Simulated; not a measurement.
The calculation used DFT PBE, scalar-relativistic, plane waves, PAW. All cells share a 420 eV cutoff and Γ-centred k meshes spaced at most about 0.3 Å⁻¹ (about 0.25 or finer for metals, 2π included). No spin polarisation.

All energies are static (0 K, no zero-point motion).

Question: Order these relaxed structures of Ge2F3 by energy, lowest first, with the energy over the lowest of them.
1.

```
CELL_PARAMETERS angstrom
4.40424 0.00000 0.00000
0.00000 4.40424 0.00000
0.00000 0.00000 4.40424
ATOMIC_POSITIONS crystal
Ge 0.00000 0.00000 0.00000
Ge 0.50000 0.50000 0.50000
F 0.00000 0.50000 0.50000
F 0.50000 0.00000 0.50000
F 0.50000 0.50000 0.00000
```

2.

```
CELL_PARAMETERS angstrom
3.54378 0.00000 0.00000
0.00000 3.54378 0.00000
0.00000 0.00000 7.65997
ATOMIC_POSITIONS crystal
Ge 0.00000 0.00000 0.65716
Ge 0.50000 0.50000 0.15158
F 0.50000 0.00000 0.02111
F 0.00000 0.50000 0.02111
F 0.00000 0.00000 0.41903
```

3.

```
CELL_PARAMETERS angstrom
4.64685 0.00000 0.00000
-2.32342 4.02429 0.00000
0.00000 0.00000 5.44239
ATOMIC_POSITIONS crystal
Ge 0.00000 0.00000 0.78775
Ge 0.00000 0.00000 0.21225
F 0.50000 0.00000 0.00000
F 0.00000 0.50000 0.00000
F 0.50000 0.50000 0.00000
```

4.

```
CELL_PARAMETERS angstrom
0.00000 3.74671 5.29096
2.78564 0.00000 5.29096
2.78564 3.74671 0.00000
ATOMIC_POSITIONS crystal
Ge 0.78449 0.21551 0.78449
Ge 0.21551 0.78449 0.21551
F 0.12593 0.12593 0.87406
F 0.87406 0.87406 0.12593
F 0.50000 0.50000 0.50000
```

5.

```
CELL_PARAMETERS angstrom
1.59811 0.92267 9.45853
-1.59811 0.92267 9.45853
0.00000 -1.84534 9.45853
ATOMIC_POSITIONS crystal
Ge 0.39843 0.39843 0.39843
Ge 0.60157 0.60157 0.60157
F 0.00000 0.00000 0.00000
F 0.22157 0.22157 0.22157
F 0.77843 0.77843 0.77843
```

Answer: 2 (0 meV/atom), 4 (40 meV/atom), 5 (225 meV/atom), 1 (357 meV/atom), 3 (950 meV/atom). Forms: cell 2 P4mm; cell 4 Fmmm; cell 5 tetradymite type, R-3m; cell 1 Pm-3m; cell 3 P6/mmm. Counting F atoms around Ge (those within 1.25 times the shortest such distance or 1.15 times the sum of covalent radii, 1.27 where that leaves under three; a plus sign parts nearer from farther groups; the shortest distance is added where it exceeds 1.18 times the sum of covalent radii; a slash parts the counts of unlike sites): cell 2 has Ge 1/4; cell 4 has Ge 3 from 2.1 Å; cell 5 has Ge 3+3 from 2.3 Å; cell 1 has Ge 6 from 2.2 Å/12 from 3.1 Å; cell 3 has Ge 6 from 2.6 Å. Cell 3 holds Ge–Ge pairs (shortest 2.31 Å) (bonds between like non-metal atoms; other contacts aren't counted). All come from invented guesses.

Weakly bound directions are ill-defined at this level, which has no dispersion term (P4mm, Fmmm, R-3m, P6/mmm), and this can change margins and order among such cells. In P4mm, Fmmm, R-3m, Pm-3m, P6/mmm an odd number of electrons in the primitive cell allows no gap without spin; a larger cell or a magnetic state could open one. A magnetic state wasn't ruled out in cells without spin, among them P4mm, Fmmm, R-3m, Pm-3m, P6/mmm. Cells relaxed within their symmetry can be saddle points. Some candidate types were left out of the draw beforehand, so a known form may be missing.
